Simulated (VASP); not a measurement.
A run of VASP 6.6.1 is set up as follows.

File INCAR:

```
PREC = Accurate
ENCUT = 520
EDIFF = 1E-6
ISMEAR = 1
SIGMA = 0.1
LREAL = False
LASPH = True
NELM = 100
ALGO = Normal
ISIF = 2
LWAVE = False
LCHARG = True
LDIPOL = True
IDIPOL = 3
DIPOL = 0.5 0.5 0.500
GGA = PE
LVHAR = True
LVACPOTAV = True
KPAR = 4
```

File KPOINTS:

```
Automatic mesh
0
Gamma
  13 10 1
```

The input POSCAR:

```
AlFe                                    
1.0
    2.8682400000      0.0000000000      0.0000000000
    0.0000000000      4.0563038900      0.0000000000
    0.0000000000      0.0000000000     30.2252499000
  Fe              Al            
     9     9
Direct
     1.0000000000000000    0.0000000000000000    0.2332568681451643
     0.0000000000000000    0.5000000000000000    0.2983032717190500
     1.0000000000000000    0.0000000000000000    0.3659072095173518
     1.0000000000000000    0.5000000000000000    0.4327171757933051
     0.0000000000000000    0.0000000000000000    0.4999983299999968
     0.0000000000000000    0.5000000000000000    0.5672794842066956
     0.0000000000000000    1.0000000000000000    0.6340927904826481
     1.0000000000000000    0.5000000000000000    0.7016967282809499
     0.0000000000000000    0.0000000000000000    0.7667431318548356
     0.5000000000000000    0.5000000000000000    0.2299671096356641
     0.5000000000000000    0.0000000000000000    0.2995006050028381
     0.5000000000000000    0.5000000000000000    0.3655599096901972
     0.5000000000000000    0.0000000000000000    0.4329545052225152
     0.5000000000000000    0.5000000000000000    0.4999983299999968
     0.5000000000000000    0.0000000000000000    0.5670421547774857
     0.5000000000000000    0.5000000000000000    0.6344400903098028
     0.5000000000000000    0.0000000000000000    0.7004993949971619
     0.5000000000000000    0.5000000000000000    0.7700328903643358
```

Potentials or basis: VASP PAW PBE potentials, release 64 (Fe, Al).

Launch:

```sh
$ cat potpaw_PBE.64/Fe/POTCAR potpaw_PBE.64/Al/POTCAR > POTCAR
$ mpirun -np 4 vasp_std > vasp.out
```

Q: What does it give for the work function of the upper face?

A: 4.68 eV.

Q: Predict the work function of the lower face.

A: 4.67 eV.

Q: Predict the band gap on the k mesh.

A: None (metal or under the smearing width).

Q: Predict the largest force.

A: 0.004 eV/Å.

Forces in eV/Å, atoms in the order of the input:
```
Fe   0.000  0.000  0.002
Fe   0.000  0.000 -0.001
Fe   0.000  0.000  0.001
Fe   0.000  0.000  0.002
Fe   0.000  0.000  0.000
Fe   0.000  0.000 -0.002
Fe   0.000  0.000 -0.001
Fe   0.000  0.000  0.001
Fe   0.000  0.000 -0.002
Al   0.000  0.000  0.003
Al   0.000  0.000 -0.002
Al   0.000  0.000 -0.003
Al   0.000  0.000 -0.004
Al   0.000  0.000  0.000
Al   0.000  0.000  0.004
Al   0.000  0.000  0.003
Al   0.000  0.000  0.002
Al   0.000  0.000 -0.003
```

Spin polarisation is off, so any magnetic state and its effect on volume and gap are missing.

The VASP run behind this needed 8.4 min of wall time on 4 MPI ranks of Intel Xeon 6975P-C (Granite Rapids). The host was shared, so the time is rough.
